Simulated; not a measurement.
# Zr, beta-Sn type: geometry optimisation

Level of theory: DFT, RPBE, plane waves (420 eV) with PAW, scalar-relativistic. The PAW files were generated under PBE, with cores re-solved for the functional.

k-point mesh 12×12×8, Fermi-Dirac smearing 0.1 eV, no spin polarisation. Cell and atoms relax.

Starting structure:

```xyz
2
Lattice="-2.8183 2.8183 1.5388 2.8183 -2.8183 1.5388 2.8183 2.8183 -1.5388" Properties=species:S:1:pos:R:3 pbc="T T T"
Zr    0.0000    0.0000    0.0000
Zr    0.0000    2.8183    0.7694
```

Question: The pressure at the start is -0.6 GPa. By how much does the volume change?

Answer: From 24.44 to 23.98 Å³ per atom, -1.9 %. The final cell has a = 3.258 Å, c = 5.213 Å (c/a = 1.600).

The cell has left the beta-Sn structure type; it ends in P6_3/mmc.

Question: How much energy does the relaxation gain?

Answer: 489.8 meV per atom.

The k-point mesh keeps fewer symmetry operations than the starting structure has, so the cell can leave it.

Time and hardware: the RPBE relaxation behind this (2 atoms in its input) took 71 s of wall time on 2 threads of Intel Xeon 6975P-C (Granite Rapids). The host was shared, and the program was a development build.
